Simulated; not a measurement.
## Relaxing phosphorus (A15)

These are results of DFT, PBE, plane waves (420 eV) with PAW, scalar-relativistic, not measurements.

k-point mesh 5×5×5, Fermi-Dirac smearing 0.1 eV, no spin polarisation. Cell and atoms relax.

Starting structure:

```
CELL_PARAMETERS angstrom
4.95671 0.00000 0.00000
0.00000 4.95671 0.00000
0.00000 0.00000 4.95671
ATOMIC_POSITIONS crystal
P 0.00000 0.00000 0.00000
P 0.50000 0.50000 0.50000
P 0.25000 0.00000 0.50000
P 0.75000 0.00000 0.50000
P 0.50000 0.25000 0.00000
P 0.50000 0.75000 0.00000
P 0.00000 0.50000 0.25000
P 0.00000 0.50000 0.75000
```

The pressure at the start is -2.8 GPa. By how much does the volume change?

From 15.22 to 14.71 Å³ per atom, -3.4 %. The final cell has a = 4.900 Å.

How much energy does the relaxation gain?

4.6 meV per atom.

Path of the relaxation (the plane waves are chosen anew near the end, which can shift the energy a little):

```tsv
step	E − E(final) (meV/atom)	V (Å³/atom)	P (GPa)	max force (eV/Å)
0	4.59	15.223	-2.78	0.000
1	0.05	14.786	-0.44	0.000
2	-0.06	14.707	0.03	0.000
3	0.00	14.707	0.01	0.000
```

Time and hardware: the PBE relaxation behind this (8 atoms in its input) took 7.9 s (wall time) on 2 threads (processor not recorded). The program was a development build.
